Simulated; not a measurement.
Theory: DFT PBE, scalar-relativistic, plane waves, PAW. Settings: cutoff 420 eV, Γ-centred meshes spaced at most about 0.3 Å⁻¹, and about 0.25 Å⁻¹ or finer for metals (2π included), Gaussian smearing. No spin polarisation.

All energies are static (0 K, no zero-point motion).

Compare these two cells of LiHf4O3, each relaxed at this level.

A.

```
CELL_PARAMETERS angstrom
3.15701 0.00000 0.00000
-1.57850 2.73405 0.00000
0.00000 0.00000 13.07143
ATOMIC_POSITIONS crystal
Li 0.00000 0.00000 0.00000
Hf 0.66667 0.33333 0.61059
Hf 0.33333 0.66667 0.38941
Hf 0.66667 0.33333 0.19936
Hf 0.33333 0.66667 0.80064
O 0.00000 0.00000 0.50000
O 0.66667 0.33333 0.89986
O 0.33333 0.66667 0.10014
```

B.

```
CELL_PARAMETERS angstrom
-3.71522 3.71522 2.39274
3.71522 -3.71522 2.39274
3.71522 3.71522 -2.39274
ATOMIC_POSITIONS crystal
Li 0.00000 0.00000 0.00000
Hf 0.58179 0.21588 0.79767
Hf 0.78412 0.58179 0.36592
Hf 0.21588 0.41821 0.63408
Hf 0.41821 0.78412 0.20233
O 0.25000 0.75000 0.50000
O 0.75000 0.25000 0.50000
O 0.50000 0.50000 0.00000
```

Task: Which is lower in energy, and by how much?

Result: A is lower, by 177 meV/atom. A has space group P-3m1 (No. 164), 14.1 Å³/atom and no gap on its mesh; B has space group I4/m (No. 87), 16.5 Å³/atom and no gap. Counting O atoms around Hf and Li (those within 1.25 times the shortest such distance or 1.15 times the sum of covalent radii, 1.27 where that leaves under three; the shortest distance is added where it exceeds 1.18 times the sum of covalent radii), A has Li 6, Hf 3 and B has Li 2 from 2.4 Å, Hf 3. The denser one is the lower, and pressure would at first widen the difference. In A, Li has 6 O at 2.24 Å, 6 Li at 3.16 Å and 6 Hf at 3.18 Å; Hf on its first site is surrounded by 3 O at 2.33 Å and 9 Hf at 3.08–3.16 Å; O on a site of symmetry -3m is surrounded by 6 Hf at 2.33 Å; 2 more sites not described. In B, around Li lie 2 O at 2.39 Å and 8 Hf at 3.25 Å; around Hf lie 3 O at 2.09–2.20 Å, 2 Hf at 3.11 Å and 2 Li at 3.25 Å; around O on a site of symmetry -4 lie 4 Hf at 2.09 Å and 2 O at 2.39 Å; 1 more site not described. Both come from invented guesses. The lowest form computed isn't among them: it has space group I4/mmm (No. 139), 13.7 Å³/atom and lies 31 meV/atom below the best shown.

These runs have no spin–orbit coupling, which can matter for Hf. In P-3m1, I4/m an odd number of electrons in the primitive cell allows no gap without spin; a larger cell or a magnetic state could open one. A magnetic state wasn't ruled out in cells without spin, among them P-3m1, I4/m. Cells relaxed within their symmetry can be saddle points. Some candidate types were left out of the draw beforehand, so a known form may be missing.
